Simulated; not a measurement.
Input and command of a calculation (plane waves; scalar-relativistic PAW potentials unless the input names others):

```yaml
crystal:
  lattice:
    - [3.5831986468, 0.0, 0.0]
    - [-1.7915993234, 3.103141055, 0.0]
    - [0.0, 0.0, 32.0]
  atoms:
    - { symbol: Pt, position: [0.0, 0.0, 0.5] }
    - { symbol: Se, position: [0.3333333333, 0.6666666667, 0.5466518061] }
    - { symbol: Se, position: [0.3333333333, 0.6666666667, 0.4533481939] }
  periodic: [true, true, false]
basis:
  ecutwfc: 420
kpoints:
  mp_grid: { grid: [12, 12, 1] }
hamiltonian:
  xc: pbe
  dispersion: d3bj
  hubbard: { sites: [{ species: Pt, l: f, u_eff: 30.0 }] }
scf:
  occupations: { method: gaussian, width: 0.1 }
  max_iter: 50
output:
  forces: true
  eigenvalues: true
  stress: true
efield:
  axis: 3
  amplitude: 0.35
```

```bash
dft run input.yaml --threads 2 --pin off --max-ram 5120MiB --backend cpu --events-out ev --progress --plain --runs-dir out
```

Problem. What is wrong with this input?

Solution. The program refuses it, because of a U on a shell that isn't there (hamiltonian.hubbard: not typed → {"sites": [{"species": "Pt", "l": "f", "u_eff": 30.0}]}). Without that key it is accepted.

Abridged log:
```
Error: inconsistent input (hamiltonian.hubbard.sites[].l, hamiltonian.hubbard.sites[].shell): hamiltonian.hubbard: the Pt pseudopotential carries no l=3 pseudo-atomic shell — pick an l its table provides
```